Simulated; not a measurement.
**Trial structures of AlGa₂: starts and ends**

Method: DFT PBE, scalar-relativistic, plane waves, PAW. All cells share a 420 eV cutoff and Γ-centred k meshes spaced at most about 0.3 Å⁻¹ (about 0.25 or finer for metals, 2π included). No spin polarisation in the final relaxations.

Each guess was relaxed in cell and atoms at zero pressure, within the symmetry of its start. Temperature and zero-point effects are left out. Coordination counts all near atoms (those within 1.25 times the shortest distance at each site; a plus sign parts nearer from farther groups).

```tsv
guess	made from	start group	V start (Å³/atom)	end group	V end (Å³/atom)	coordination at the end	gap on mesh (eV)	E over the lowest end (meV/atom)
1	VS2 type	P6_3/mmc	23.4	P6_3/mmc	17.9	Al 12, Ga 10	0	0
2	random cell	P6/mmm	21.1	P6/mmm	19.1	Al 8, Ga 8	0	93
3	ErH2 type	Fm-3m	14.8	Fm-3m (fluorite)	20.2	Al 8, Ga 4+6	0	40
4	MgIn2 type	P-6m2	19.0	?	?	?	?	?
5	TmCd2 type	P-3m1	17.2	P-3m1	18.3	Al 14, Ga 14	0	74
6	CaHg2 type	P6/mmm	17.1	P6/mmm	18.2	Al 2+12, Ga 5+6	0	73
```

Guess 4 as it starts:

```
Al Ga
1.0
     3.09182    0.00000    0.00000
    -1.54591    2.67759    0.00000
     0.00000    0.00000   13.79731
Al Ga
2 4
Direct
  0.66667 0.33333 0.34202
  0.66667 0.33333 0.65798
  0.00000 0.00000 0.82120
  0.66667 0.33333 0.00000
  0.00000 0.00000 0.17880
  0.00000 0.00000 0.50000
```

Problem. Fill in the missing row: what does this guess relax into, and where does it rank?

Solution. It ends in Al and Ga ordered on hcp sites, space group P-6m2 (No. 187), with a = 2.983 Å, c = 14.093 Å, 18.1 Å³/atom and no gap. It lies 36 meV/atom over the lowest end, above guess 1 and within the noise of guess 3. Counting all near atoms, this end has Al 12, Ga 12 and the lowest (guess 1) has Al 12, Ga 10.

```yaml
crystal:
  lattice:
    - [2.98298, 0.00000, 0.00000]
    - [-1.49149, 2.58334, 0.00000]
    - [0.00000, 0.00000, 14.09335]
  atoms:
    - { symbol: Al, position: [0.66667, 0.33333, 0.33579] }
    - { symbol: Al, position: [0.66667, 0.33333, 0.66421] }
    - { symbol: Ga, position: [0.00000, 0.00000, 0.82785] }
    - { symbol: Ga, position: [0.66667, 0.33333, 0.00000] }
    - { symbol: Ga, position: [0.00000, 0.00000, 0.17215] }
    - { symbol: Ga, position: [0.00000, 0.00000, 0.50000] }
```

Energies over the elements count from the elements' standard structures at the same level, with no fitted energy shifts.

Problem. Is the lowest end bound against the elements?

Solution. Too close to call: its formation energy is +0.01 eV/atom. The formation energy is too near zero to say whether this cell lies below the elements.

The k mesh leaves some 4 meV/atom of noise in the energy of each metallic cell. Cells relaxed within their symmetry can be saddle points. A lower structure may well exist outside this small set. Some types were kept out of the candidates beforehand, so the set may lack a known form.

Cost: 6 of the runs behind this (PBE cell relaxation; inputs of 3 to 6 atoms) took 19 s to 3.7 min of wall time each (median 69 s), on one thread of AMD EPYC 7R43 (Zen 3). Launch command: `dft run input.yaml --threads 1 --pin off --max-ram 2560MiB --backend cpu --events-out ev --progress --plain --runs-dir out`. The hosts were shared, and the program was a development build.
